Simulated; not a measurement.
Input, command and steps of a relaxation.

```yaml
crystal:
  lattice:
    - [3.4679063517, 2.0021966656, 5.8360835256]
    - [-3.4679063517, 2.0021966656, 5.8360835256]
    - [0.0, -4.0043933313, 5.8360835256]
  atoms:
    - { symbol: Zn, position: [0.5, 0.5, 0.5] }
    - { symbol: Zn, position: [0.0, 0.0, 0.0] }
    - { symbol: Bi, position: [0.1775, 0.3225, 0.75] }
    - { symbol: Bi, position: [0.75, 0.1775, 0.3225] }
    - { symbol: Bi, position: [0.3225, 0.75, 0.1775] }
    - { symbol: Bi, position: [0.8225, 0.6775, 0.25] }
    - { symbol: Bi, position: [0.25, 0.8225, 0.6775] }
    - { symbol: Bi, position: [0.6775, 0.25, 0.8225] }
basis:
  ecutwfc: 420
kpoints:
  mp_grid: { grid: [3, 3, 3] }
hamiltonian:
  xc: pbe
scf:
  occupations: { method: gaussian, width: 0.1 }
  lower_state_search: "off"
output:
  forces: true
  stress: true
  eigenvalues: true
relax:
  adjacent_minimum: "off"
  f_tol: 0.04
  max_steps: 70
  cell: { stress_tol: 0.4 }
```

```bash
dft run input.yaml --threads 1 --pin off --max-ram 2560MiB --backend cpu --events-out ev --progress --plain --runs-dir out
```

Method: DFT PBE, scalar-relativistic, plane waves, PAW.

Of 9 frames 9 are shown, positions in Å and forces in eV/Å; the SCF threshold varies from step to step. Steps run on the plane waves of an earlier cell, with a Pulay correction in the pressure. The basis is chosen afresh for the last frame, the zero of the energies, and at times for earlier ones too; energy and pressure step there, also at an unchanged geometry.

```xyz
8
Lattice="3.4679 2.0022 5.8361 -3.4679 2.0022 5.8361 0.0000 -4.0044 5.8361" Properties=species:S:1:pos:R:3:forces:R:3 pbc="T T T" step=1 free_energy_over_end_meV_per_atom=713.61 pressure_GPa=13.81
Zn    0.0000    0.0000    8.7541    0.0000    0.0000    0.0000
Zn    0.0000    0.0000    0.0000    0.0000    0.0000    0.0000
Bi   -0.5028   -2.0022    7.2951   -1.2014    0.0000    0.0000
Bi    1.9854    0.5656    7.2951    0.6007   -1.0404    0.0000
Bi   -1.4825    1.4366    7.2951    0.6007    1.0404    0.0000
Bi    0.5028    2.0022   10.2131    1.2014    0.0000    0.0000
Bi   -1.9854   -0.5656   10.2131   -0.6007    1.0404    0.0000
Bi    1.4825   -1.4366   10.2131   -0.6007   -1.0404    0.0000
8
Lattice="3.6370 2.0998 6.1030 -3.6370 2.0998 6.1030 0.0000 -4.1997 6.1030" Properties=species:S:1:pos:R:3:forces:R:3 pbc="T T T" step=2 free_energy_over_end_meV_per_atom=405.33 pressure_GPa=2.61
Zn    0.0000    0.0000    9.1546    0.0000    0.0000    0.0000
Zn    0.0000    0.0000    0.0000    0.0000    0.0000    0.0000
Bi   -0.6582   -2.0998    7.6288   -0.6999    0.0000    0.0000
Bi    2.1476    0.4799    7.6288    0.3500   -0.6061    0.0000
Bi   -1.4894    1.6199    7.6288    0.3500    0.6061    0.0000
Bi    0.6582    2.0998   10.6803    0.6999    0.0000    0.0000
Bi   -2.1476   -0.4799   10.6803   -0.3500    0.6061    0.0000
Bi    1.4894   -1.6199   10.6803   -0.3500   -0.6061    0.0000
8
Lattice="3.6653 2.1161 6.0621 -3.6653 2.1161 6.0621 0.0000 -4.2323 6.0621" Properties=species:S:1:pos:R:3:forces:R:3 pbc="T T T" step=3 free_energy_over_end_meV_per_atom=306.30 pressure_GPa=-0.43
Zn    0.0000    0.0000    9.0932    0.0000    0.0000    0.0000
Zn    0.0000    0.0000    0.0000    0.0000    0.0000    0.0000
Bi   -0.8735   -2.1161    7.5776   -0.4617    0.0000    0.0000
Bi    2.2694    0.3016    7.5776    0.2308   -0.3998    0.0000
Bi   -1.3959    1.8146    7.5776    0.2308    0.3998    0.0000
Bi    0.8735    2.1161   10.6087    0.4617    0.0000    0.0000
Bi   -2.2694   -0.3016   10.6087   -0.2308    0.3998    0.0000
Bi    1.3959   -1.8146   10.6087   -0.2308   -0.3998    0.0000
8
Lattice="3.6599 2.1130 5.8915 -3.6599 2.1130 5.8915 0.0000 -4.2260 5.8915" Properties=species:S:1:pos:R:3:forces:R:3 pbc="T T T" step=4 free_energy_over_end_meV_per_atom=209.87 pressure_GPa=-2.07
Zn    0.0000    0.0000    8.8372    0.0000    0.0000    0.0000
Zn    0.0000    0.0000    0.0000    0.0000    0.0000    0.0000
Bi   -1.0782   -2.1130    7.3643   -0.5556    0.0000    0.0000
Bi    2.3690    0.1228    7.3643    0.2778   -0.4812    0.0000
Bi   -1.2908    1.9902    7.3643    0.2778    0.4812    0.0000
Bi    1.0782    2.1130   10.3101    0.5556    0.0000    0.0000
Bi   -2.3690   -0.1228   10.3101   -0.2778    0.4812    0.0000
Bi    1.2908   -1.9902   10.3101   -0.2778   -0.4812    0.0000
8
Lattice="3.6448 2.1043 5.6654 -3.6448 2.1043 5.6654 0.0000 -4.2087 5.6654" Properties=species:S:1:pos:R:3:forces:R:3 pbc="T T T" step=5 free_energy_over_end_meV_per_atom=92.79 pressure_GPa=-2.81
Zn    0.0000    0.0000    8.4981    0.0000    0.0000    0.0000
Zn    0.0000    0.0000    0.0000    0.0000    0.0000    0.0000
Bi   -1.2795   -2.1043    7.0817   -0.4453    0.0000    0.0000
Bi    2.4621   -0.0559    7.0817    0.2227   -0.3857    0.0000
Bi   -1.1827    2.1602    7.0817    0.2227    0.3857    0.0000
Bi    1.2795    2.1043    9.9144    0.4453    0.0000    0.0000
Bi   -2.4621    0.0559    9.9144   -0.2227    0.3857    0.0000
Bi    1.1827   -2.1602    9.9144   -0.2227   -0.3857    0.0000
8
Lattice="3.5758 2.0645 5.4485 -3.5758 2.0645 5.4485 0.0000 -4.1290 5.4485" Properties=species:S:1:pos:R:3:forces:R:3 pbc="T T T" step=6 free_energy_over_end_meV_per_atom=6.14 pressure_GPa=-1.31
Zn    0.0000    0.0000    8.1727    0.0000    0.0000    0.0000
Zn    0.0000    0.0000    0.0000    0.0000    0.0000    0.0000
Bi   -1.4567   -2.0645    6.8106   -0.1108    0.0000    0.0000
Bi    2.5163   -0.2293    6.8106    0.0554   -0.0959    0.0000
Bi   -1.0596    2.2938    6.8106    0.0554    0.0959    0.0000
Bi    1.4567    2.0645    9.5349    0.1108    0.0000    0.0000
Bi   -2.5163    0.2293    9.5349   -0.0554    0.0959    0.0000
Bi    1.0596   -2.2938    9.5349   -0.0554   -0.0959    0.0000
8
Lattice="3.5655 2.0585 5.2874 -3.5655 2.0585 5.2874 0.0000 -4.1171 5.2874" Properties=species:S:1:pos:R:3:forces:R:3 pbc="T T T" step=7 free_energy_over_end_meV_per_atom=0.09 pressure_GPa=0.24
Zn    0.0000    0.0000    7.9311    0.0000    0.0000    0.0000
Zn    0.0000    0.0000    0.0000    0.0000    0.0000    0.0000
Bi   -1.4958   -2.0585    6.6092    0.0108    0.0000    0.0000
Bi    2.5306   -0.2661    6.6092   -0.0054    0.0093    0.0000
Bi   -1.0348    2.3247    6.6092   -0.0054   -0.0093    0.0000
Bi    1.4958    2.0585    9.2529   -0.0108    0.0000    0.0000
Bi   -2.5306    0.2661    9.2529    0.0054   -0.0093    0.0000
Bi    1.0348   -2.3247    9.2529    0.0054    0.0093    0.0000
8
Lattice="3.5509 2.0501 5.3536 -3.5509 2.0501 5.3536 0.0000 -4.1002 5.3536" Properties=species:S:1:pos:R:3:forces:R:3 pbc="T T T" step=8 free_energy_over_end_meV_per_atom=-0.21 pressure_GPa=0.04
Zn    0.0000    0.0000    8.0303    0.0000    0.0000    0.0000
Zn    0.0000    0.0000    0.0000    0.0000    0.0000    0.0000
Bi   -1.4836   -2.0501    6.6919   -0.0044    0.0000    0.0000
Bi    2.5172   -0.2598    6.6919    0.0022   -0.0038    0.0000
Bi   -1.0336    2.3099    6.6919    0.0022    0.0038    0.0000
Bi    1.4836    2.0501    9.3687    0.0044    0.0000    0.0000
Bi   -2.5172    0.2598    9.3687   -0.0022    0.0038    0.0000
Bi    1.0336   -2.3099    9.3687   -0.0022   -0.0038    0.0000
8
Lattice="3.5509 2.0501 5.3536 -3.5509 2.0501 5.3536 0.0000 -4.1002 5.3536" Properties=species:S:1:pos:R:3:forces:R:3 pbc="T T T" step=9 free_energy_over_end_meV_per_atom=0.00 pressure_GPa=0.02
Zn    0.0000    0.0000    8.0303    0.0000    0.0000    0.0000
Zn    0.0000    0.0000    0.0000    0.0000    0.0000    0.0000
Bi   -1.4836   -2.0501    6.6919   -0.0044    0.0000    0.0000
Bi    2.5172   -0.2598    6.6919    0.0022   -0.0038    0.0000
Bi   -1.0336    2.3099    6.6919    0.0022    0.0038    0.0000
Bi    1.4836    2.0501    9.3687    0.0044    0.0000    0.0000
Bi   -2.5172    0.2598    9.3687   -0.0022    0.0038    0.0000
Bi    1.0336   -2.3099    9.3687   -0.0022   -0.0038    0.0000
```

The start puts this composition into another compound's structure type, which needn't suit it. At the end the space group is R-3c (tolerance 0.05 Å).

The run took 64 s on 1 thread of Arm Neoverse V2, on a shared host, peak memory 0.53 GiB.

The k mesh is coarse. Spin–orbit coupling is left out, which can shift energies with elements as heavy as these.